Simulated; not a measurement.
## Convergence notes, G0W0 on NaYSe2 (ordering on rocksalt)

NaYSe2, ordered on the rocksalt lattice (R-3m) with 4 atoms a cell, relaxed with r2SCAN; one-shot G0W0 without spin-orbit coupling. No spin polarisation. The prototype was imposed, so other structures may be more stable.

```
Na Y Se
1.0
     2.06648    1.19308    6.92478
    -2.06648    1.19308    6.92478
     0.00000   -2.38616    6.92478
Na Y Se
1 1 2
Direct
  0.00000 0.00000 0.00000
  0.50000 0.50000 0.50000
  0.24371 0.24371 0.24371
  0.75629 0.75629 0.75629
```

Gaps are read over the mesh points alone. G0W0 values are finite-basis, finite-mesh values.
```tsv
start	potentials	frequency model	mesh	empty bands	screening cutoff (eV)	Kohn-Sham gap (eV)	G0W0 gap (eV)	rough cost
PBE	PAW	contour deformation	4×4×4	166	80	1.85	2.98	4 core-minutes
PBE	PAW	contour deformation	4×4×4	385	140	1.85	3.12	17 core-minutes
HSE06	PAW	contour deformation	4×4×4	385	140	2.72	3.49	29 core-minutes
```

G0W0 moves the gap on the mesh from 1.85 eV (PBE) to 3.12 eV (Γ to F). Renormalisation factors Z lie between 0.73 and 0.78.

Raising bands and cutoff together moves the gap by +0.14 eV (80 to 140 eV); the last step is still large, so the basis limit isn't reached. Starting from HSE06 (2.72 eV against PBE's 1.85 eV) gives 3.49 eV, +0.37 eV from G0W0@PBE at the same screening cutoff.

Hardware used for the timed runs behind this: 2 threads of Arm Neoverse V1. The hosts were shared, and the program was a development build.
